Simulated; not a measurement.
Level of theory: DFT PBE, scalar-relativistic, plane waves, PAW. The screen uses 420 eV, coarse Γ-centred meshes (up to 0.6 Å⁻¹ on the start cell), Gaussian smearing of 0.2 eV, tolerances of 0.08 eV/Å and 0.8 GPa and 16 steps at most, with the symmetry of each start kept. No spin polarisation. Energies are free energies per atom, good to about 0.1 eV/atom between metallic cells, end volumes are rough, and groups of ends are read at 0.1 Å.

Two trial cells of Ta4In3, not yet relaxed:

A.

```yaml
crystal:
  lattice:
    - [4.67166, 0.00000, 0.00000]
    - [0.00000, 4.67166, 0.00000]
    - [0.00000, 0.00000, 7.61335]
  atoms:
    - { symbol: Ta, position: [0.00000, 0.50000, 0.77092] }
    - { symbol: Ta, position: [0.50000, 0.00000, 0.77092] }
    - { symbol: Ta, position: [0.00000, 0.50000, 0.22908] }
    - { symbol: Ta, position: [0.50000, 0.00000, 0.22908] }
    - { symbol: In, position: [0.00000, 0.00000, 0.00000] }
    - { symbol: In, position: [0.00000, 0.50000, 0.50000] }
    - { symbol: In, position: [0.50000, 0.00000, 0.50000] }
```

B.

```yaml
crystal:
  lattice:
    - [5.98559, 0.00000, 0.00000]
    - [-2.99280, 5.18368, 0.00000]
    - [0.00000, 0.00000, 5.34672]
  atoms:
    - { symbol: Ta, position: [0.50000, 0.00000, 0.50000] }
    - { symbol: Ta, position: [0.00000, 0.50000, 0.50000] }
    - { symbol: Ta, position: [0.50000, 0.50000, 0.50000] }
    - { symbol: Ta, position: [0.00000, 0.00000, 0.00000] }
    - { symbol: In, position: [0.50000, 0.00000, 0.00000] }
    - { symbol: In, position: [0.00000, 0.50000, 0.00000] }
    - { symbol: In, position: [0.50000, 0.50000, 0.00000] }
```

**Question.** Which is lower as given, and which after relaxing?

**Answer.** As given, B is lower by 2.73 eV/atom. Relaxed, A is lower by 0.23 eV/atom, so the order turns round. A goes from P4/mmm at 23.7 Å³/atom to P4/mmm at 22.9 Å³/atom and gains 3.08 eV/atom. B goes from P6/mmm at 23.7 Å³/atom to P6/mmm at 22.9 Å³/atom and gains 0.12 eV/atom. The closest pair in A goes from Ta–In at 2.06 Å to In–In and Ta–Ta at 2.84 Å. The closest pair in B goes from Ta–In at 2.67 Å to Ta–In at 2.82 Å. At the end: counting all near atoms (those within 1.25 times the shortest distance at each site; a slash parts the counts of unlike sites), A has Ta 7, In 6/8 and B has Ta 6, In 8. The lowest end among all the guesses of this search lies 0.76 eV/atom under the better of the two.

These runs have no spin–orbit coupling, which can matter for Ta.

Timing: of two of the runs behind this (PBE cell relaxation; inputs of 7 atoms), the shorter took 15 s of wall time and the longer 71 s, on one thread of Intel Xeon Platinum 8375C (Ice Lake). Launch command: `dft run input.yaml --threads 1 --pin off --max-ram 2560MiB --backend cpu --events-out ev --progress --plain --runs-dir out`. The hosts were shared, so the times are rough. The program was a development build.
